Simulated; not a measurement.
The calculation used DFT PBE, scalar-relativistic, plane waves, PAW. Settings: cutoff 420 eV, Γ-centred meshes spaced at most about 0.3 Å⁻¹, and about 0.25 Å⁻¹ or finer for metals (2π included), Gaussian smearing. No spin polarisation.

All energies are static (0 K, no zero-point motion).

Compare these two cells of C2N, each relaxed at this level.

1.

```yaml
crystal:
  lattice:
    - [2.63426, 0.00000, 0.00000]
    - [1.31590, 3.40963, 0.00000]
    - [1.22944, 0.40374, 4.21575]
  atoms:
    - { symbol: C, position: [0.99442, 0.22266, 0.80677] }
    - { symbol: C, position: [0.44111, 0.44948, 0.67873] }
    - { symbol: C, position: [0.55889, 0.55052, 0.32127] }
    - { symbol: C, position: [0.00558, 0.77734, 0.19323] }
    - { symbol: N, position: [0.14291, 0.79721, 0.84634] }
    - { symbol: N, position: [0.85709, 0.20279, 0.15366] }
```

2.

```yaml
crystal:
  lattice:
    - [6.63790, 0.00000, 0.00000]
    - [-3.31895, 5.74859, 0.00000]
    - [0.00000, 0.00000, 2.49435]
  atoms:
    - { symbol: C, position: [0.66667, 0.33333, 0.25000] }
    - { symbol: C, position: [0.33333, 0.66667, 0.75000] }
    - { symbol: C, position: [0.00000, 0.00000, 0.00000] }
    - { symbol: C, position: [0.00000, 0.00000, 0.50000] }
    - { symbol: N, position: [0.66667, 0.33333, 0.75000] }
    - { symbol: N, position: [0.33333, 0.66667, 0.25000] }
```

Problem. Which form is favoured at zero pressure, and by what margin per atom?

Solution. Cell 1 is lower, by 0.35 eV/atom. Cell 1 has space group P-1 (No. 2), 6.3 Å³/atom and a gap of 0.40 eV on its mesh; cell 2 has space group P6_3/mmc (No. 194), 15.9 Å³/atom and no gap. Counting N atoms around C (those within 1.25 times the shortest such distance or 1.15 times the sum of covalent radii, 1.27 where that leaves under three; a plus sign parts nearer from farther groups; the shortest distance is added where it exceeds 1.18 times the sum of covalent radii; a slash parts the counts of unlike sites), cell 1 has C 1/2 and cell 2 has C 2/6+6 from 3.9 Å. Cell 1 and cell 2 both hold C–C chains. Even the lower one lies +0.67 eV/atom against the reference forms of the elements (uncorrected), so neither is stable at this level. Both come from invented guesses.

No dispersion correction is applied, so the spacing and binding between layers, chains or molecules are poorly described (P6_3/mmc), and this can change margins and order among such cells. Kohn–Sham gaps at this level usually fall short of measured ones. Cells relaxed within their symmetry can be saddle points.
